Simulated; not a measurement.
Fe started on a Ga site in zincblende GaAs, 64 atoms, charge +1

All numbers come from an electronic-structure code (PAW, plane waves, no spin–orbit coupling) at the single k point (¼, ¼, ¼) without its symmetry partners. The atoms were relaxed with PBEsol in a fixed cell; other functionals are single points on those atoms unless said otherwise. The valence top and gap of the host come from its small cell on a dense mesh, with the band extrema sought between the mesh points, lined up by the mean potential, PBEsol gap 0.42 eV, r²SCAN gap 0.99 eV. The charge correction uses an assumed dielectric constant of 12.9.

Cell: a = 11.320 Å, b = 11.320 Å, c = 11.320 Å, α = 90.00°, β = 90.00°, γ = 90.00°.

Nearest atoms after relaxation, from the placed atom (for vacancies from the middle of the vacant sites): As at 2.31 Å, As at 2.31 Å, As at 2.31 Å, As at 2.31 Å.

Chemical potentials μ are those of reference phases of the elements at zero temperature by the same functional (the usual solids, diamond for C, grey Sn, and the molecules H2, N2, O2, F2, Cl2, Br2 and S8).

```csv
functional,E(defect) − E(host) − Σ nμ + q·E_VBM (eV),monopole (eV),alignment (eV),formation energy at E_F = VBM (eV),moment (μB),"wall time, shared host"
PBEsol,1.96,0.14,-0.02,2.08,2.0,2.2 min on NVIDIA H100 (relaxation)
r²SCAN,1.90,0.14,-0.01,2.03,4.0,40 s on NVIDIA H100
```

**Question.** How does the monopole term follow by hand for this cubic cell?

**Answer.** q²·α·e²/(4πε₀)/(2εL) with the Madelung constant α = 2.837 and e²/4πε₀ = 14.40 eV·Å: 1 × 2.837 × 14.40 / (2 × 12.9 × 11.320) = 0.14 eV.

r²SCAN one-electron levels near the gap (the ten most localised at most), from the host's valence top, not corrected for the charge's images:

```
level (eV)  spin  filling  atoms sharing it  element of the atom with most weight
     -0.03    up     0.50              33.0                                spread
     -0.03    up     0.50              33.0                                spread
      0.54  down     0.00               2.1                                    Fe
      0.54  down     0.00               2.1                                    Fe
      0.67  down     0.00               3.5                                    Fe
      0.92  down     0.00               4.3                                    Fe
      0.92  down     0.00               4.3                                    Fe
```

The charge may sit partly in a band of the host, at the cell's one k point and not at the band edge; then the formation energy is too high and the charge correction doesn't apply as it stands.

All elements are taken at their own reference at once; growth conditions shift these energies, within the limits that competing phases set.

One k point and a cell of this size can leave errors of several tenths of an eV in such numbers.
